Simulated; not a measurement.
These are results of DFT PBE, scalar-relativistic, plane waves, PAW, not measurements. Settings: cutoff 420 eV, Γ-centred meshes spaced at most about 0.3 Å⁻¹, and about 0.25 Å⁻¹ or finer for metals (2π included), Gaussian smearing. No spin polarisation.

Temperature and zero-point effects are left out.

Problem. Order these relaxed structures of Sc2Ta by energy, lowest first, with the energy over the lowest of them.
A. Space group P4/mmm (No. 123), tetragonal, a = 2.991 Å, c = 7.652 Å. Sc has 4 Sc at 2.99 Å, 4 Ta at 3.04 Å and 1 Sc at 3.28 Å; around Ta lie 4 Ta at 2.99 Å and 8 Sc at 3.04 Å.
B. Space group P6_3/mmc (No. 194), hexagonal, a = 3.131 Å, c = 15.335 Å. Around Sc lie 3 Ta at 3.03 Å, 6 Sc at 3.13 Å and 3 Sc at 3.33 Å; Ta is surrounded by 6 Sc at 3.03 Å and 6 Ta at 3.13 Å.
C. Space group R3m (No. 160), trigonal, a = 3.128 Å, c = 23.136 Å. Around Sc on its first site lie 3 Ta at 3.04 Å, 6 Sc at 3.13 Å and 3 Sc at 3.36 Å; Sc on its second site has 3 Ta at 3.02 Å, 6 Sc at 3.13 Å and 3 Sc at 3.36 Å; Ta is surrounded by 6 Sc at 3.02–3.04 Å and 6 Ta at 3.13 Å.
D. Space group Fd-3m (No. 227), cubic, a = 7.959 Å. Sc has 6 Sc at 2.81 Å and 6 Ta at 3.30 Å; Ta has 12 Sc at 3.30 Å and 4 Ta at 3.45 Å.

Solution. B (0 meV/atom), C (20 meV/atom), A (73 meV/atom), D (508 meV/atom). Forms: B 2H molybdenite type, P6_3/mmc; C 3R molybdenite type, R3m; A P4/mmm; D cubic Laves (C15) type, Fd-3m. Counting all near atoms (those within 1.25 times the shortest distance at each site; a plus sign parts nearer from farther groups): B has Sc 12, Ta 12; C has Sc 12, Ta 12; A has Sc 9, Ta 12; D has Sc 6+6, Ta 16. All come from invented guesses. The lowest form computed isn't among them: it has Sc and Ta ordered on hcp sites, space group Cmcm (No. 63), 21.6 Å³/atom and lies 47 meV/atom below the best shown. Even the lowest of the cells shown lies +0.14 eV/atom against the elements.

For metals, differences of a few meV/atom aren't resolved. Spin–orbit coupling, which can matter for Ta, is left out. Cells relaxed within their symmetry can be saddle points. Some types were kept out of the candidates beforehand, so the set may lack a known form.
